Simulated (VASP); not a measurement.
A run of VASP 6.6.1 is set up as follows.

Contents of INCAR:

```
PREC = Accurate
ENCUT = 520
EDIFF = 1E-6
ISMEAR = 0
SIGMA = 0.04
LREAL = F
LASPH = T
NELM = 100
ALGO = Fast
ISIF = 2
LWAVE = F
LCHARG = F
LDIPOL = T
IDIPOL = 3
DIPOL = 0.5 0.5 0.380
GGA = PS
IVDW = 12
NBANDS = 20
```

File KPOINTS:

```
Automatic mesh
0
Gamma
  12 12 1
```

POSCAR

```
WS2
1.0
    3.1756095911      0.0000000000      0.0000000000
   -1.5878047956      2.7501585784      0.0000000000
    0.0000000000      0.0000000000     24.5400000000
S W
2 1
Direct
    0.6666666667      0.3333333333      0.3169680291
    0.6666666667      0.3333333333      0.4433487749
    0.3333333333      0.6666666667      0.3802853852
```

Potentials or basis: VASP PAW PBE potentials, release 64 (S, W_sv).

Launch:

```bash
$ cat potpaw_PBE.64/S/POTCAR potpaw_PBE.64/W_sv/POTCAR > POTCAR
$ mpirun -np 1 vasp_std > vasp.out
```

**Question.** Estimate the dispersion energy per atom.

**Answer.** -0.245 eV.

**Question.** Predict the largest force.

**Answer.** 0.133 eV/Å.

**Question.** Estimate the band gap on the k mesh.

**Answer.** 1.77 eV, indirect (least direct gap 1.79 eV).

Forces in eV/Å, atoms in the order of the input:
```
S    0.000  0.000 -0.029
S    0.000  0.000  0.133
W    0.000  0.000 -0.104
```

Caveat: the PAW data sets were made with another functional, which shifts forces and pressure a little; spin-orbit coupling is left out, which moves the levels of the heavy elements. Expect the measured gap to be larger: semilocal functionals such as PBEsol lack the derivative discontinuity.

The PBEsol+D3(BJ) single point behind this (3 atoms in its input) took 89 s of wall time on one MPI rank of AMD EPYC 9R45 (Zen 5). The host was shared with other jobs.
